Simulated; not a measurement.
# rocksalt-structured ThS

**The experiment.** The Crystallography Open Database holds a cell as deposited of cubic ThS (space group Fm-3m), temperature not stated (1971): a = 5.671 Å, 22.80 Å³/atom.

Level of theory: DFT, HSE06, scalar-relativistic, no spin polarisation; plane waves to 420 eV with PAW datasets, Γ-centred 6×6×6 mesh, 0.05 eV Gaussian smearing. The datasets are the program's generated set soft_2.

```cif
data_structure
_symmetry_space_group_name_H-M 'Fm-3m'
_symmetry_Int_Tables_number 225
_cell_length_a 5.6918
_cell_length_b 5.6918
_cell_length_c 5.6918
_cell_angle_alpha 90.000
_cell_angle_beta 90.000
_cell_angle_gamma 90.000
_cell_volume 184.40
loop_
_atom_site_label
_atom_site_type_symbol
_atom_site_symmetry_multiplicity
_atom_site_Wyckoff_symbol
_atom_site_fract_x
_atom_site_fract_y
_atom_site_fract_z
_atom_site_occupancy
Th1 Th 4 b 0.50000 0.00000 0.00000 1
S1 S 4 a 0.00000 0.00000 0.00000 1
```

The start was a prototype's sites filled with these elements; the Crystallography Open Database holds the compound in this structure.

The cell above was scaled in volume, its shape and atoms being fixed by the lattice's symmetry. Energies are counted from the cell above.

The volume is at zero pressure for this level.

| V (Å³/atom) | ΔE (meV/atom) | P (GPa) |
| --- | --- | --- |
| 22.13 | 16.1 | 5.8 |
| 22.59 | 3.9 | 2.7 |
| 23.05 | 0.0 | 0.0 |
| 23.51 | 3.6 | -2.4 |
| 23.97 | 13.8 | -4.6 |

(1) What do the points give for the equilibrium volume, the bulk modulus and its pressure derivative (third-order Birch–Murnaghan)?

Answer:

(1) V0 = 23.05 Å³/atom, B0 = 129 GPa, B0′ = 4.5.

B0·V0 = 129.2 GPa × 23.05 Å³ = 18.59 eV/atom sets the scale: near the minimum ΔE ≈ ½ B0 V0 x², with x = V/V0 − 1, and a pressure of 1.3 GPa squeezes the volume by about 1 %. At the ends of the curve: x = −4.0 % predicts 14.9 meV/atom and the run gives 16.1; x = +4.0 % predicts 14.8 meV/atom and the run gives 13.8. The curve is steeper than the parabola on the compressed side and flatter on the expanded side: the bulk modulus rises with pressure.

**Against experiment.** HSE06 gives 5.692 Å and 23.05 Å³/atom, +1.1 % in volume (+0.4 % in length) from the database's cell. The static lattice lacks zero-point motion and thermal expansion, roughly 0.4 to 1.0 % in volume at 300 K (room temperature assumed) by Grüneisen's rule, γ·3k_BT/(B0·V0) with γ of 1 to 2.5, so this level's own overestimate is larger than the figure, nearer 1.5 to 2.1 %.

For elements this heavy, spin–orbit coupling would shift levels and gaps; it isn't included here. Pressures of hybrids are less tightly converged. For a metal under a hybrid functional this mesh is coarse.

Timing: 5 of the runs behind this (HSE06 single point; inputs of 2 atoms) took 15 s to 1.9 min of wall time each (median 15 s), on 4 threads of Arm Neoverse V1. Launch command: `dft run input.yaml --threads 4 --pin off --max-ram 8192MiB --backend cpu --events-out ev --progress --plain --runs-dir out`. The hosts were shared, and the program was a development build.
